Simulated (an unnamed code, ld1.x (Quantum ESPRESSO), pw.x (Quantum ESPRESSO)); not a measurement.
# Al (Z = 13): does the TM potential hold in the solid?

Al (Z = 13), norm-conserving Troullier–Martins (Kleinman–Bylander form), made with ld1.x (Quantum ESPRESSO) 7.5 (PBEsol, scalar-relativistic). Core [Ne], reference 3s2 3p1. Waves: 3p (bound): rc 1.75 bohr; 3s (bound): rc 2.10 bohr. Local part: the s channel. Core correction: none.

Atomic tests: cutoffs needed: 10 Ry and 30 Ry (the cutoffs (Ry, on a coarse ladder) from which the occupation-weighted sum of valence levels, in a spherical-Bessel basis at the reference potential, stays within 10 and 1 mRy of its value at 400 Ry); ghost test: no extra level below or beside the all-electron valence levels (p, s, d, f tested) (spherical-Bessel basis up to 400 Ry, 20 bohr box); largest excitation error: +24 meV (all-electron minus pseudo) for 3s0 3p3, out of 7 test configurations.

Crystal test: sc Al in pw.x 7.5, no spin, 12³ k-points, Fermi–Dirac smearing 0.01 Ry, cutoffs 40/160 Ry. The reference is all-electron LAPW (unnamed code) with the same functional, mesh and smearing; V0 and B0 come from Birch–Murnaghan fits to the pressures at five volumes. Errors are pseudo minus all-electron; Δ is the rms difference of the E(V) curves that follow from these fits, minima aligned, over ±6 % about the mean V0. Mesh and smearing are coarse, so the numbers serve the comparison and aren't converged zero-temperature values; the lattice is a test structure that the element need not adopt.

```tsv
V (Å³/atom)	P all-electron (GPa)	P pseudo (GPa)
18.674	3.64	7.14
19.166	1.80	5.04
19.657	0.19	3.19
20.148	-1.23	1.57
20.640	-2.47	0.15
```

All-electron: a0 = 2.702 Å (V0 = 19.72 Å³/atom), B0 = 59.6 GPa.

Pseudopotential: mean pressure error (GPa): +3.03. The pressure does not cross zero within the volumes sampled, so no fit is given. This is a poor potential for the solid.

Problem. At the middle volume, how do free energy and pressure move when the wave cutoff is lowered (ecutrho kept at four times it)?

Solution.

```
cutoff (Ry)  shift of F (meV/atom)  shift of P (GPa)
         18                 +104.1             -0.04
         24                  +47.7             -0.86
         32                   +7.4             -0.35
```

The run at the middle volume (84 k-points, 6 iterations) took about 3.1 s on one core of a shared host (Neoverse-V2, 96 threads, 742 GiB, load 43).
